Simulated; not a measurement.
## Al started on a K site and Al started on a K site, 12.12 Å apart on the ideal sites in rocksalt KI, 64 atoms, charge 0

All numbers come from an electronic-structure code (PAW, plane waves, no spin–orbit coupling) at the single k point (¼, ¼, ¼) without its symmetry partners. The atoms were relaxed with PBEsol in a fixed cell; other functionals are single points on those atoms unless said otherwise. The valence top and gap of the host come from its small cell on a dense mesh, with the band extrema sought between the mesh points, lined up by the mean potential, PBEsol gap 3.88 eV, HSE06 gap 5.04 eV, r²SCAN gap 4.68 eV.

Relaxed structure:

```
I Al K
1.0
    14.00000    0.00000    0.00000
     0.00000   14.00000    0.00000
     0.00000    0.00000   14.00000
I Al K
32 2 30
Direct
  0.24032 0.00004 0.99968
  0.24985 0.00006 0.49966
  0.24971 0.50005 0.00001
  0.26077 0.50021 0.50018
  0.75810 0.00028 0.00015
  0.74992 0.99991 0.50004
  0.74981 0.50024 0.99986
  0.74262 0.50004 0.49996
  0.99951 0.24066 0.99975
  0.00007 0.25012 0.49970
  0.99984 0.75852 0.00026
  0.99994 0.75003 0.50002
  0.49953 0.25011 0.99963
  0.49978 0.25754 0.49996
  0.49983 0.75018 0.99979
  0.49967 0.73997 0.49989
  0.99961 0.99995 0.24053
  0.00009 0.00027 0.75839
  0.00011 0.49989 0.25002
  0.99982 0.50016 0.74997
  0.49966 0.99999 0.24971
  0.49987 0.99989 0.74984
  0.49990 0.50025 0.25765
  0.49974 0.50011 0.74003
  0.24963 0.25007 0.24986
  0.24971 0.25022 0.74994
  0.24970 0.75014 0.25015
  0.24968 0.75020 0.75002
  0.74972 0.25011 0.24991
  0.74972 0.25023 0.74995
  0.74977 0.75018 0.25015
  0.74965 0.75017 0.75016
  0.99994 0.00033 0.99985
  0.49972 0.50033 0.50012
  0.99975 0.00004 0.49963
  0.99974 0.49990 0.00001
  0.00057 0.50009 0.50006
  0.49962 0.00017 0.99982
  0.49988 0.99984 0.49977
  0.49970 0.50017 0.99959
  0.24842 0.24890 0.99984
  0.25109 0.25111 0.49995
  0.24859 0.75121 0.00010
  0.25077 0.74916 0.50003
  0.75056 0.24901 0.00004
  0.74860 0.25139 0.49985
  0.75102 0.75141 0.00016
  0.74873 0.74860 0.50023
  0.24848 0.00000 0.24859
  0.24879 0.00021 0.75079
  0.25117 0.50015 0.25111
  0.25073 0.50010 0.74915
  0.75071 0.00011 0.24887
  0.75115 0.00012 0.75133
  0.74866 0.50014 0.25126
  0.74872 0.50013 0.74866
  0.99953 0.24882 0.24862
  0.99970 0.24895 0.75091
  0.99973 0.75104 0.24894
  0.99965 0.75143 0.75143
  0.49971 0.25146 0.25113
  0.49971 0.25115 0.74846
  0.49980 0.74880 0.25092
  0.49968 0.74899 0.74885
```

Chemical potentials μ are those of reference phases of the elements at zero temperature by the same functional (the usual solids, diamond for C, grey Sn, and the molecules H2, N2, O2, F2, Cl2, Br2 and S8).

| functional | E(defect) − E(host) − Σ nμ + q·E_VBM (eV) | monopole (eV) | alignment (eV) | formation energy at E_F = VBM (eV) | moment (μB) | wall time, shared host |
| --- | --- | --- | --- | --- | --- | --- |
| PBEsol | 6.56 | 0.00 | 0.00 | 6.56 | 0 (no spin) | 12 s on NVIDIA GB300 (relaxation) |
| HSE06 | 6.75 | 0.00 | 0.00 | 6.75 | 0 (no spin) | 94 s on NVIDIA GB300 |
| r²SCAN | 7.53 | 0.00 | 0.00 | 7.53 | 0 (no spin) | 15 s on NVIDIA GB300 |

HSE06 one-electron levels near the gap (the ten most localised at most), from the host's valence top:

| level (eV) | spin | filling | atoms sharing it | element of the atom with most weight |
| --- | --- | --- | --- | --- |
| -0.30 | both | 2.00 | 29.8 | spread |
| -0.30 | both | 2.00 | 29.9 | spread |
| -0.25 | both | 2.00 | 26.8 | spread |
| -0.25 | both | 2.00 | 26.9 | spread |
| -0.23 | both | 2.00 | 19.9 | spread |
| -0.23 | both | 2.00 | 31.4 | spread |
| -0.23 | both | 2.00 | 31.4 | spread |
| 1.40 | both | 2.00 | 9.7 | Al |
| 1.43 | both | 2.00 | 9.8 | Al |
| 5.33 | both | 0.00 | 30.1 | spread |

r²SCAN one-electron levels near the gap (the ten most localised at most), from the host's valence top:

```
level (eV)  spin  filling  atoms sharing it  element of the atom with most weight
     -0.29  both     2.00              30.1                                spread
     -0.29  both     2.00              30.2                                spread
     -0.24  both     2.00              26.3                                spread
     -0.24  both     2.00              26.5                                spread
     -0.23  both     2.00              30.8                                spread
     -0.23  both     2.00              31.0                                spread
     -0.22  both     2.00              20.3                                spread
      1.36  both     2.00               9.6                                    Al
      1.39  both     2.00               9.6                                    Al
      4.89  both     0.00              16.3                                    Al
```

All elements are taken at their own reference at once; growth conditions shift these energies, within the limits that competing phases set.

One k point and a cell of this size can leave errors of several tenths of an eV in such numbers.
